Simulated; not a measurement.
## Notes on K₂NaYF₆

```
CELL_PARAMETERS angstrom
0.00000 4.37817 4.37817
4.37817 0.00000 4.37817
4.37817 4.37817 0.00000
ATOMIC_POSITIONS crystal
K 0.25000 0.25000 0.25000
K 0.75000 0.75000 0.75000
Y 0.00000 0.00000 0.00000
Na 0.50000 0.50000 0.50000
F 0.76500 0.23500 0.23500
F 0.23500 0.76500 0.23500
F 0.23500 0.76500 0.76500
F 0.76500 0.23500 0.76500
F 0.23500 0.23500 0.76500
F 0.76500 0.76500 0.23500
```

Single point with PBE, no spin polarisation. Cutoff 420 eV, PAW datasets, 5×5×5 Γ-centred k mesh, fermi-dirac filling (width 0.1 eV).

Electronic structure: The gap is 6.54 eV, direct at the points sampled. A semilocal functional usually gives too small a gap.
Formation energy: -3.24 eV an atom against the elements' usual phases (free molecules for gases, crystals otherwise, with no correction for O₂ or N₂), so it is bound against them; other compounds may still compete. Relaxing would lower it.
Forces: The largest is on F5 (and as large on other atoms): 2.03 eV/Å, components (2.03, 0.00, 0.00). It makes 180° with the line to a nearest neighbour, Y3 at 2.06 Å, pointing away from it.
Stress: The pressure is 7.1 GPa (compression positive), so with the atoms held at these fractions the cell would first expand; the forces are large, so a full relaxation may end otherwise.

Origin: a known structure type with other elements, at an estimated volume, so it need not be a known compound. Caveats: atoms or cell far from equilibrium.

Time and hardware: the run behind this (10 atoms in its input) needed 77 s of wall time on one thread (processor not recorded). The program was a development build.
